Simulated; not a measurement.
Method: DFT PBE, scalar-relativistic, plane waves, PAW. All cells share a 420 eV cutoff and Γ-centred k meshes spaced at most about 0.3 Å⁻¹ (about 0.25 or finer for metals, 2π included). Spin is collinear in cells that carry moments; the others ran without spin or lost their moments.

Each guess is relaxed in cell and atoms at zero pressure, on a coarse mesh first where it starts far from rest and then on a converged one. The steps can't lower the symmetry of the start, but it can rise. Energies are static (0 K, no zero-point motion).

Two unrelaxed guesses for ZrBrCl₃:

A.

```cif
data_structure
_symmetry_space_group_name_H-M 'R3m:H'
_symmetry_Int_Tables_number 160
_cell_length_a 6.6687
_cell_length_b 6.6687
_cell_length_c 10.0976
_cell_angle_alpha 90.000
_cell_angle_beta 90.000
_cell_angle_gamma 120.000
_cell_volume 388.90
loop_
_atom_site_label
_atom_site_type_symbol
_atom_site_symmetry_multiplicity
_atom_site_Wyckoff_symbol
_atom_site_fract_x
_atom_site_fract_y
_atom_site_fract_z
_atom_site_occupancy
Zr1 Zr 3 a 0.33333 0.66667 0.62602 1
Br1 Br 3 a 0.33333 0.66667 0.15972 1
Cl1 Cl 9 b 0.01973 0.50986 0.07745 1
```

B.

```cif
data_structure
_symmetry_space_group_name_H-M 'Pm-3m'
_symmetry_Int_Tables_number 221
_cell_length_a 4.8093
_cell_length_b 4.8093
_cell_length_c 4.8093
_cell_angle_alpha 90.000
_cell_angle_beta 90.000
_cell_angle_gamma 90.000
_cell_volume 111.23
loop_
_atom_site_label
_atom_site_type_symbol
_atom_site_symmetry_multiplicity
_atom_site_Wyckoff_symbol
_atom_site_fract_x
_atom_site_fract_y
_atom_site_fract_z
_atom_site_occupancy
Zr1 Zr 1 a 0.00000 0.00000 0.00000 1
Br1 Br 1 b 0.50000 0.50000 0.50000 1
Cl1 Cl 3 d 0.50000 0.00000 0.00000 1
```

Question: Do they relax into the same structure? If not, which is lower?

Answer: No. A ends lower, by 0.52 eV/atom. A: R3m at 25.9 Å³/atom → R3m at 51.8 Å³/atom; B: Pm-3m at 22.2 Å³/atom → Pm-3m (cubic perovskite type) at 25.6 Å³/atom. Counting Br or Cl atoms around Zr (for each partner element, those within 1.25 times its shortest distance or 1.15 times the sum of covalent radii, where it is the nearest in units of that sum or under 1.3), the end of A has Zr 4 and the end of B has Zr 6. End of A. Conventional cell: a = 11.148 Å, c = 7.224 Å. Around Zr lie 3 Cl at 2.33 Å and 1 Br at 2.48 Å; around Br lies 1 Zr at 2.48 Å; Cl has 1 Zr at 2.33 Å. End of B. Conventional cell: a = 5.037 Å. Zr has 6 Cl at 2.52 Å; Cl has 2 Zr at 2.52 Å, 4 Br at 3.56 Å and 8 Cl at 3.56 Å; Br is surrounded by 12 Cl at 3.56 Å (long contacts).

Ends held by symmetry can be saddle points. No dispersion correction is applied, so the spacing and binding between layers, chains or molecules are poorly described (R3m), and this can change margins and order among such cells. The magnetic state reached may not be the lowest. Some types were kept out of the candidates beforehand, so the set may lack a known form.
